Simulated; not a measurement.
Consider a crystal of TbZn in space group P-6m2 (No. 187), with Tb on 1a; Zn on 1d. Recipe of this trial structure of TbZn: species swapped into a database cell of PmPr, with Tb on the Pr sites and Zn on the Pm sites.

Level of theory: DFT PBE, scalar-relativistic, plane waves, PAW, and for the lanthanide a 4f-in-core norm-conserving potential. Cutoff 690 eV, Γ-centred mesh, Gaussian smearing, no spin polarisation.

Energies over the elements count from the elements' standard structures at the same level, with no fitted energy shifts.

Problem. Predict the relaxed structure.

Solution.

Space group P-6m2 (No. 187). a = 3.519 Å, b = 3.519 Å, c = 4.616 Å, α = 90.00°, β = 90.00°, γ = 120.00°
```csv
atom,site,symmetry,x,y,z
Tb,1a,-6m2,0.0000,0.0000,0.0000
Zn,1d,-6m2,0.3333,0.6667,0.5000
```

Around Tb lie 6 Zn at 3.07 Å and 6 Tb at 3.52 Å; Zn has 6 Tb at 3.07 Å and 6 Zn at 3.52 Å. Another local minimum with the same sites may exist.

Problem. Where does its energy lie, and is it a metal?

Solution. The energy over the elements is −0.06 eV/atom and the gap on the 12×12×10 mesh of the 2-atom cell is 0 eV (a metal).

The last run used Gaussian smearing of 0.10 eV. A structure relaxed within its symmetry needn't be a true minimum. Another cell of the same search, in Pm-3m, lies 291 meV/atom lower, so this cell isn't the stable form at this level.

The lanthanide is trivalent by construction, without f bands, f moments or other valences. The reference runs of the other elements, and any phases without the lanthanide, used 420 eV, which shifts energies against them by under 10 meV/atom. The lanthanide's reference is the lowest of its hcp, dhcp and fcc cells.

Timing: 3 of the runs behind this (PBE cell relaxation; inputs of 2 atoms) took 67 s to 3.7 min of wall time each, on one thread of Intel Xeon at 2.5 GHz (Skylake/Cascade Lake). Launch command: `dft run input.yaml --threads 1 --pin off --max-ram 2816MiB --backend cpu --events-out ev --progress --plain --runs-dir out`. The hosts were shared, so the times are rough. The program was a development build.
